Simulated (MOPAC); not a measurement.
# PM7 on WSe2: a test of settings

Which settings matter? One reference run, then one change at a time; some changes are unwise on purpose.

Method: PM7, atoms fixed, no spin polarisation, in MOPAC 23.2.5.

### Step 1. The structure to begin with

The structure is hexagonal, space group P-6m2 (No. 187). Conventional cell: a = 3.314 Å, b = 3.314 Å, c = 31.238 Å, α = 90.00°, β = 90.00°, γ = 120.00°. W (site symmetry -6m2) is surrounded by 6 Se at 2.53 Å. Se (site symmetry 3m) has 3 W at 2.53 Å as nearest neighbours.

Coordinates:

```xyz
3
Lattice="3.3144 0.0000 0.0000 -1.6572 2.8704 0.0000 0.0000 0.0000 31.2378" Properties=species:S:1:pos:R:3 pbc="T T T"
W     0.0000    1.9136    9.0000
Se    1.6572    0.9568   10.6609
Se    1.6572    0.9568    7.3391
```

The cell holds a single layer (2H monolayer) with vacuum along c; the form is built, and need not be the compound's stable one.

### Step 2. The reference run

The gap of PM6 and PM7 is a difference of Hartree-Fock-like orbital energies, with no screening; it often comes out too large, and it hangs on the parameters.

Input file run.mop:

```
PM7 1SCF GRADIENTS AUX(PRECISION=6) THREADS=1
crystal as a cluster of 3x3x1 conventional cells

W -0.000000 1 1.913583 1 9.000000 1
Se 1.657211 1 0.956791 1 10.660885 1
Se 1.657211 1 0.956791 1 7.339115 1
W -1.657211 1 4.783957 1 9.000000 1
Se -0.000000 1 3.827165 1 10.660885 1
Se -0.000000 1 3.827165 1 7.339115 1
W -3.314422 1 7.654331 1 9.000000 1
Se -1.657211 1 6.697539 1 10.660885 1
Se -1.657211 1 6.697539 1 7.339115 1
W 3.314422 1 1.913583 1 9.000000 1
Se 4.971634 1 0.956791 1 10.660885 1
Se 4.971634 1 0.956791 1 7.339115 1
W 1.657211 1 4.783957 1 9.000000 1
Se 3.314422 1 3.827165 1 10.660885 1
Se 3.314422 1 3.827165 1 7.339115 1
W -0.000000 1 7.654331 1 9.000000 1
Se 1.657211 1 6.697539 1 10.660885 1
Se 1.657211 1 6.697539 1 7.339115 1
W 6.628845 1 1.913583 1 9.000000 1
Se 8.286056 1 0.956791 1 10.660885 1
Se 8.286056 1 0.956791 1 7.339115 1
W 4.971634 1 4.783957 1 9.000000 1
Se 6.628845 1 3.827165 1 10.660885 1
Se 6.628845 1 3.827165 1 7.339115 1
W 3.314422 1 7.654331 1 9.000000 1
Se 4.971634 1 6.697539 1 10.660885 1
Se 4.971634 1 6.697539 1 7.339115 1
Tv 9.943267 1 0.000000 1 0.000000 1
Tv -4.971634 1 8.611122 1 0.000000 1
```

The run is started by

```sh
$ mopac run.mop
```

Output (excerpt; [...] marks lines left out):

```text
[...]
           Empirical Formula: W9 Se18  =    27 atoms
[...]
     SCF FIELD WAS ACHIEVED
[...]
                                                       MOPAC v23.2.5 Linux
          FINAL HEAT OF FORMATION =      18860.82054 KCAL/MOL =   78913.67312 KJ/MOL
          Calculated Heat of Formation is very large, re-run using keyword 'CHECK'
          GRADIENT NORM           =       8968.49142          =       1725.98705 PER ATOM
          IONIZATION POTENTIAL    =          8.200841 EV
          HOMO LUMO ENERGIES (EV) =         -8.201 -3.174
          NO. OF FILLED LEVELS    =         81
          MOLECULAR WEIGHT        =       3075.9300         POINT GROUP:  C2v
          SCF CALCULATIONS        =          1
          WALL-CLOCK TIME         =     26.125 SECONDS
          COMPUTATION TIME        =     25.975 SECONDS
[...]
                             CARTESIAN COORDINATES
   1    W       -0.000000000     1.913583000     9.000000000
   2   Se        1.657211000     0.956791000    10.660885000
   3   Se        1.657211000     0.956791000     7.339115000
   4    W       -1.657211000     4.783957000     9.000000000
   5   Se       -0.000000000     3.827165000    10.660885000
   6   Se       -0.000000000     3.827165000     7.339115000
   7    W       -3.314422000     7.654331000     9.000000000
   8   Se       -1.657211000     6.697539000    10.660885000
   9   Se       -1.657211000     6.697539000     7.339115000
  10    W        3.314422000     1.913583000     9.000000000
  11   Se        4.971634000     0.956791000    10.660885000
  12   Se        4.971634000     0.956791000     7.339115000
  13    W        1.657211000     4.783957000     9.000000000
[...]
              NET ATOMIC CHARGES AND DIPOLE CONTRIBUTIONS
  ATOM NO.   TYPE          CHARGE      No. of ELECS.   s-Pop       p-Pop       d-Pop
    1          W           0.146497        5.8535     0.76501     1.52721     3.56129
    2         Se          -0.091214        6.0912     1.92816     4.16306
    3         Se          -0.091274        6.0913     1.92816     4.16311
    4          W           0.142031        5.8580     0.76502     1.53452     3.55843
    5         Se          -0.083446        6.0834     1.92733     4.15612
    6         Se          -0.083455        6.0835     1.92733     4.15612
    7          W           0.097852        5.9021     0.76494     1.56436     3.57285
    8         Se          -0.106945        6.1069     1.92750     4.17944
    9         Se          -0.106897        6.1069     1.92751     4.17939
   10          W           0.233018        5.7670     0.76418     1.47259     3.53022
   11         Se          -0.091238        6.0912     1.92838     4.16285
   12         Se          -0.091214        6.0912     1.92839     4.16283
[...]
 * JOB ENDED NORMALLY *
[...]
```

Run time: 26 s. Hardware: 1 thread of Arm Neoverse V2, shared host; peak memory 0.017 GiB.

Gap 5.03 eV. The 27 atoms of the cluster fold only a few k-points onto the zone centre, so gap and energy may not be converged in the cluster's size. The state is unphysical (a heat of formation of +699 kcal/mol an atom), so these numbers say nothing of the crystal.

### Step 3. Change: method = MNDOD

run.mop: that of step 2 with these lines changed.

```diff
@@ -1,2 +1,2 @@
-PM7 1SCF GRADIENTS AUX(PRECISION=6) THREADS=1
+MNDOD 1SCF GRADIENTS AUX(PRECISION=6) THREADS=1
 crystal as a cluster of 3x3x1 conventional cells
```

The run is started by

```sh
$ mopac run.mop
```

Output:

```text
[... start of the log left out ...]
    19         W          6.6288      1.9136      9.0000
    20        Se          8.2861      0.9568     10.6609
    21        Se          8.2861      0.9568      7.3391
    22         W          4.9716      4.7840      9.0000
    23        Se          6.6288      3.8272     10.6609
    24        Se          6.6288      3.8272      7.3391
    25         W          3.3144      7.6543      9.0000
    26        Se          4.9716      6.6975     10.6609
    27        Se          4.9716      6.6975      7.3391

 DATA ARE NOT AVAILABLE FOR ELEMENT NO. 34
 DATA ARE NOT AVAILABLE FOR ELEMENT NO. 74

          SOME ELEMENTS HAVE BEEN SPECIFIED FOR WHICH
          NO PARAMETERS ARE AVAILABLE.  CALCULATION STOPPED.

          Parameters for some elements are missing

           Empirical Formula: W9 Se18  =    27 atoms

 ******************************************************************************
 *                                                                            *
 *     Error and normal termination messages reported in this calculation     *
 *                                                                            *
 * Parameters for some elements are missing                                   *
 * JOB ENDED NORMALLY                                                         *
 *                                                                            *
 ******************************************************************************

 TOTAL JOB TIME:             0.01 SECONDS

 == MOPAC DONE ==
```

It took 0.04 s on 1 thread of Arm Neoverse V2, shared host; peak memory 0.013 GiB.

The program refused the job: «Parameters for some elements are missing».

### Step 4. Change: CUTOFP = 10

run.mop: that of step 3 with these lines changed.

```diff
@@ -1,2 +1,2 @@
-MNDOD 1SCF GRADIENTS AUX(PRECISION=6) THREADS=1
+PM7 1SCF CUTOFP=10 GRADIENTS AUX(PRECISION=6) THREADS=1
 crystal as a cluster of 3x3x1 conventional cells
```

The run is started by

```sh
$ mopac run.mop
```

Output (excerpt; [...] marks lines left out):

```text
[...]
           Empirical Formula: W9 Se18  =    27 atoms
[...]
     SCF FIELD WAS ACHIEVED
[...]
                                                       MOPAC v23.2.5 Linux
          FINAL HEAT OF FORMATION =      18860.85017 KCAL/MOL =   78913.79713 KJ/MOL
          Calculated Heat of Formation is very large, re-run using keyword 'CHECK'
          GRADIENT NORM           =       8970.89655          =       1726.44992 PER ATOM
          IONIZATION POTENTIAL    =          8.021230 EV
          HOMO LUMO ENERGIES (EV) =         -8.021 -2.989
          NO. OF FILLED LEVELS    =         81
          MOLECULAR WEIGHT        =       3075.9300         POINT GROUP:  C2v
          SCF CALCULATIONS        =          1
          WALL-CLOCK TIME         =     30.883 SECONDS
          COMPUTATION TIME        =     30.681 SECONDS
[...]
              NET ATOMIC CHARGES AND DIPOLE CONTRIBUTIONS
  ATOM NO.   TYPE          CHARGE      No. of ELECS.   s-Pop       p-Pop       d-Pop
    1          W           0.095179        5.9048     0.76606     1.56127     3.57749
    2         Se          -0.086020        6.0860     1.92818     4.15784
    3         Se          -0.086000        6.0860     1.92818     4.15782
    4          W           0.142615        5.8574     0.76477     1.53468     3.55793
    5         Se          -0.079480        6.0795     1.92753     4.15195
    6         Se          -0.079488        6.0795     1.92753     4.15196
    7          W           0.118612        5.8814     0.76411     1.54878     3.56850
    8         Se          -0.099943        6.0999     1.92694     4.17300
    9         Se          -0.099904        6.0999     1.92694     4.17296
   10          W           0.267169        5.7328     0.76375     1.45070     3.51838
   11         Se          -0.095751        6.0958     1.92839     4.16736
   12         Se          -0.095707        6.0957     1.92839     4.16732
[...]
 * JOB ENDED NORMALLY *
[...]
```

Run time: 31 s. Hardware: 1 thread of Arm Neoverse V2, shared host; peak memory 0.017 GiB.

Against the reference run the gap moves by 0.00 eV and the energy by 0.0 meV/atom. The state is unphysical (a heat of formation of +699 kcal/mol an atom), so these numbers say nothing of the crystal.

### Step 5. Change: method = MNDO

run.mop: that of step 4 with these lines changed.

```diff
@@ -1,2 +1,2 @@
-PM7 1SCF CUTOFP=10 GRADIENTS AUX(PRECISION=6) THREADS=1
+MNDO 1SCF GRADIENTS AUX(PRECISION=6) THREADS=1
 crystal as a cluster of 3x3x1 conventional cells
```

The run is started by

```sh
$ mopac run.mop
```

Output:

```text
[... start of the log left out ...]
    19         W          6.6288      1.9136      9.0000
    20        Se          8.2861      0.9568     10.6609
    21        Se          8.2861      0.9568      7.3391
    22         W          4.9716      4.7840      9.0000
    23        Se          6.6288      3.8272     10.6609
    24        Se          6.6288      3.8272      7.3391
    25         W          3.3144      7.6543      9.0000
    26        Se          4.9716      6.6975     10.6609
    27        Se          4.9716      6.6975      7.3391

 Se: (MNDO): J. J. P. STEWART, J. MOL. MOD., 10, 155-164 (2004)
 DATA ARE NOT AVAILABLE FOR ELEMENT NO. 74

          SOME ELEMENTS HAVE BEEN SPECIFIED FOR WHICH
          NO PARAMETERS ARE AVAILABLE.  CALCULATION STOPPED.

          Parameters for some elements are missing

           Empirical Formula: W9 Se18  =    27 atoms

 ******************************************************************************
 *                                                                            *
 *     Error and normal termination messages reported in this calculation     *
 *                                                                            *
 * Parameters for some elements are missing                                   *
 * JOB ENDED NORMALLY                                                         *
 *                                                                            *
 ******************************************************************************

 TOTAL JOB TIME:             0.01 SECONDS

 == MOPAC DONE ==
```

It took 0.04 s on 1 thread of Arm Neoverse V2, shared host; peak memory 0.013 GiB.

The program refused the job: «Parameters for some elements are missing».

[end of part 1 of 2]
